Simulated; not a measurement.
Input and output of a one-shot G0W0 calculation on Zn₂TeS as one 4-atom ordering (P3m1) on the wurtzite lattice (G0W0@PBE with 360 empty bands, a screening cutoff of 140 eV and a 6×6×2 mesh). Cell and atoms come from a relaxation with r2SCAN.

The input:
```yaml
crystal:
  lattice:
    - [4.0696257497, 0.0, 0.0]
    - [-2.0348128749, 3.5243992832, 0.0]
    - [0.0, 0.0, 6.685220692]
  atoms:
    - { symbol: S, position: [0.6666666667, 0.3333333333, 0.0012969112] }
    - { symbol: Te, position: [0.3333333333, 0.6666666667, 0.4955578742] }
    - { symbol: Zn, position: [0.6666666667, 0.3333333333, 0.6531871409] }
    - { symbol: Zn, position: [0.3333333333, 0.6666666667, 0.0999580737] }
kpoints:
  mp_grid: { grid: [6, 6, 2] }
hamiltonian:
  xc: pbe
scf:
  occupations: { method: fixed }
gw:
  n_empty_bands: 360
  ecut_chi: 140
  qp_bands: [v2, c2]
  qp_kpoints: band_edges
  screening: { model: contour_deformation }
```

Run as `dft run input.yaml --threads 2 --pin off --max-ram 3686MiB --backend cpu --events-out ev --progress --plain --runs-dir out`. It took 10 min on 2 threads of Arm Neoverse V1, on a shared host; peak host memory 1.2 GiB.

Output, abridged:
```
Pseudopotential: S, paw, valence charge 6, recommended cutoff 420 eV (normal)
Pseudopotential: Te, paw, valence charge 16, recommended cutoff 420 eV (normal)
Pseudopotential: Zn, paw, valence charge 12, recommended cutoff 420 eV (normal)
Functional definition: PBE
Crystal: 4 atoms, lattice volume = 95.886 Å³
Basis set: ecut = 420 eV, 1859 PW (Γ)
Bands: 28, of which v1, the nominal top of the filled ones, is band 23 counted from 1 (22 counted from 0)
Symmetry: 6 space group operations
Space group: P3m1 (ITA 156)
k-points: 14 of 72 (time reversal used)
preconditioner: auto → Resta (q_TF=auto, 2.414 Å⁻¹)  ε∞=5.8  [insulator: Δε(μ)=0.355 eV  ℏωp=22.8 eV]
SCF 1 converged in 8 iterations: F = -14522.315314 eV  dr2 = 5.09e-8
SCF converged after 8 iterations
Free energy (F): -14522.315314 eV
Fermi energy:    7.175292 eV
--- G₀W₀: contour deformation, 8 samples at zero and on the imaginary axis and 1 off it, 72 q-points, 360 empty bands' worth ---
    ik  band        ε_KS         Σx   Σc(E_QP)       V_xc       Z   E_QP_lin       E_QP  E_QP is
     0    22      7.1753   -19.0379     1.3431   -16.8946  0.7005     6.5290     6.3751  root ?
     0    23      7.1753   -19.0379     1.3431   -16.8946  0.7005     6.5290     6.3751  root ?
     0    24      7.4798    -9.4336    -3.8048   -13.3608  0.7099     7.6062     7.6021  root
     0    25      9.6176    -9.3655    -4.2290   -13.7928  0.7131     9.8321     9.8158  root
     1    22      7.0378   -18.5428     1.3383   -16.3880  0.7011     6.3755     6.2213  root ?
     1    23      7.0378   -18.5428     1.3383   -16.3880  0.7011     6.3755     6.2213  root ?
     1    24      8.5128    -8.5798    -4.1414   -12.9014  0.7058     8.7051     8.6930  root
     1    25     10.3223    -9.1536    -4.1958   -13.5252  0.7121    10.5095    10.4981  root
     2    22      6.0508   -20.2422     1.9923   -17.4180  0.6869     5.3687     5.2189  root ?
     2    23      6.8255   -18.8342     1.4646   -16.5498  0.6980     6.1589     6.0057  root ?
     2    24      8.5477   -10.0190    -3.8714   -14.0393  0.7013     8.7036     8.6966  root
     2    25     10.3519    -8.7333    -4.2587   -13.1687  0.7064    10.5400    10.5285  root
     3    22      5.6745   -18.0286     1.7730   -15.3948  0.6898     4.9641     4.8137  root ?
     3    23      6.6180   -18.1318     1.4507   -15.8419  0.6984     5.9323     5.7788  root ?
     3    24      9.3455    -9.0858    -4.3546   -13.6671  0.6976     9.5972     9.5721  root
     3    25     10.7499    -8.3672    -4.2143   -12.7173  0.7057    10.8911    10.8856  root
     4    22      5.3615   -19.0839     2.0705   -16.1467  0.6843     4.6435     4.4947  root ?
     4    23      6.2566   -18.5383     1.6799   -16.0067  0.6934     5.5569     5.4049  root ?
     4    24      9.2008    -8.5442    -4.0550   -12.7476  0.7038     9.3561     9.3492  root
     4    25     10.0711    -8.8817    -4.1316   -13.1659  0.7059    10.2313    10.2237  root
     5    22      5.0350   -18.3465     2.0411   -15.4166  0.6839     4.2945     4.1462  root ?
     5    23      5.9640   -17.6522     1.6630   -15.1149  0.6934     5.2415     5.0898  root ?
     5    24      9.3639    -8.0832    -4.1070   -12.3248  0.7062     9.5040     9.4986  root
     5    25      9.8214    -8.5948    -3.9623   -12.6565  0.7093     9.9232     9.9207  root
     6    22      4.7875   -18.2323     2.1678   -15.1638  0.6813     4.0340     3.8869  root ?
     6    23      6.0137   -18.3908     1.7649   -15.7622  0.6913     5.3014     5.1500  root ?
     6    24      9.1539    -8.1433    -3.9296   -12.1750  0.7077     9.2586     9.2559  root
     6    25     10.0087    -9.0577    -4.1571   -13.3879  0.7045    10.1925    10.1818  root
     7    22      5.2259   -18.2685     1.9141   -15.4776  0.6865     4.4983     4.3490  root ?
     7    23      5.6911   -17.4496     1.7485   -14.8144  0.6910     4.9553     4.8044  root ?
     7    24      9.0550    -7.8344    -3.8892   -11.7798  0.7111     9.1117     9.1112  root
     7    25      9.4373    -9.0256    -3.9666   -13.1234  0.7088     9.5735     9.5685  root
    13    22      4.7519   -19.3295     2.5004   -15.9671  0.6727     4.0335     3.8898  root ?
    13    23      5.5808   -18.3843     1.8235   -15.6924  0.6891     4.8631     4.7125  root ?
    13    24      9.9463    -8.3734    -4.1504   -12.6591  0.7051    10.0870    10.0815  root
    13    25     10.1170    -8.7599    -4.3432   -13.3078  0.7019    10.3394    10.3217  root
```

The points are ik 0 = (0, 0, 0) (Γ), ik 1 = (0, 0, -1/2), ik 2 = (0, 1/6, 0), ik 3 = (0, 1/6, -1/2), ik 4 = (0, 1/3, 0), ik 5 = (0, 1/3, -1/2), ik 6 = (0, -1/2, 0), ik 7 = (0, -1/2, -1/2), ik 13 = (1/3, 1/3, -1/2); band 23 is the last filled one.

A quasiparticle level at a band edge is marked as doubtful, so no gap is read from this run. G0W0 here is at a finite number of bands, screening cutoff and k mesh, not at the basis limit.

All values are calculated for a non-magnetic cell, which may be hypothetical.

Spin-orbit coupling is left out, which matters wherever the heavy atoms make up the band edges.

For so narrow a gap this mesh doesn't settle the screening, and the bands and cutoff are finite.

With a shallow d shell on the cation, G0W0 converges slowly in bands and cutoff, so these values are in doubt.
